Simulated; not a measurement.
Runs of the program on GdS. It takes space group Fm-3m (No. 225, cubic). Conventional cell: a = 5.613 Å, b = 5.613 Å, c = 5.613 Å, α = 90.00°, β = 90.00°, γ = 90.00°. Gd (site symmetry m-3m) has 6 S at 2.81 Å as nearest neighbours. S (site symmetry m-3m) has 6 Gd at 2.81 Å as nearest neighbours. The cell comes from a database or a generator and needn't be the stable form of this composition.

```tsv
level	spin	U	fixed moment (μB)	cutoff (eV)	gap on the mesh (eV)	pressure (GPa)	moment (μB)
PBE+U	collinear, ferromagnetic start	Gd f U = 5 eV	-	420	none	-0.6	7.08
r2SCAN+U	collinear, ferromagnetic start	Gd f U = 4 eV	-	500	none	(b)	7.08
r2SCAN+U	collinear, random start	Gd f U = 5 eV	-	500	none	(a)	7.08
PBE+U	collinear, ferromagnetic start	Gd f U = 4 eV	4	420	-	1.5	4.00
PBE+U	collinear, random start	Gd f U = 4 eV	-	420	none	-0.7	7.08
```

Alike in all rows: task single point; potentials or basis built-in PAW; cell as given; k mesh 6 × 6 × 6; smearing gaussian 0.05 eV.

Fill in the values left out.

(a) -0.9; (b) -1.0.

Caveats: the magnetic or orbital state may not be the lowest; spin-orbit coupling is left out, which moves the levels of the heavy elements; a cell with one magnetic atom can't hold antiferromagnetic order, which such compounds often take; the PAW data sets come from PBE, with cores solved anew for the run's functional, which leaves a small shift of forces and pressure (some runs); the total moment is fixed, so each spin has its own Fermi level (some runs); the thresholds are loose for stress (some runs).

A k mesh can miss the band edges, and the runs leave out spin-orbit coupling on Gd.

A gap of «none» marks a metal or a gap under the smearing width.

Wall time of the runs with 2 atoms in the input: PBE+U single point (3 runs), 2.2 to 47 s each; r2SCAN+U single point (2 runs), 4.2 to 4.8 s each. They ran on 2 threads of Arm Neoverse V2. Launch command: `dft run input.yaml --threads 2 --pin off --max-ram 5632MiB --backend cpu --events-out ev --progress --plain --runs-dir out`. Each time covers all that its run computed. The hosts were shared, so the times are rough. The program was a development build.
